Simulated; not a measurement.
```yaml
crystal:
  lattice:
    - [0.00000, 3.03300, 3.03300]
    - [3.03300, 0.00000, 3.03300]
    - [3.03300, 3.03300, 0.00000]
  atoms:
    - { symbol: O, position: [0.00000, 0.00000, 0.00000] }
    - { symbol: Rb, position: [0.25000, 0.25000, 0.25000] }
    - { symbol: Rb, position: [0.75000, 0.75000, 0.75000] }
```

* orbitals: PBE
* datasets: hard PAW set made for 700 eV
* k mesh: 4×4×4
* empty bands: 147
* response cutoff: 200 eV
* wave cutoff: 700 eV
* frequencies: contour deformation
* q → 0 term: the completed-sum build's own treatment
* band sums: completed
* spin-orbit coupling: off

Program: an electronic-structure code. The Kohn-Sham gap (from k = (0, -0.5, -0.5) to Γ) is 2.73 eV and the electronic dielectric constant on this mesh 3.8.

(1) By how much does G0W0 change the gap?

Results:

(1) By +1.48 eV, to 4.21 eV. The valence edge moves by -1.48 eV (Z = 0.72) and the conduction edge by 0.00 eV (Z = 0.83).

This ran on a trial build of the method. The cell is a model at fixed atoms and needn't be the relaxed known crystal. Points k are given in fractions of the reciprocal vectors. The mesh is coarse, so these are values at the stated settings, not converged ones. The response is still cut, so the gap isn't quite at its basis limit. The build that completes the sums treats q → 0 its own way, which shifts gaps on a coarse mesh by up to tenths of an eV. The gap is read on the mesh, and the crystal's band edges can lie off it.
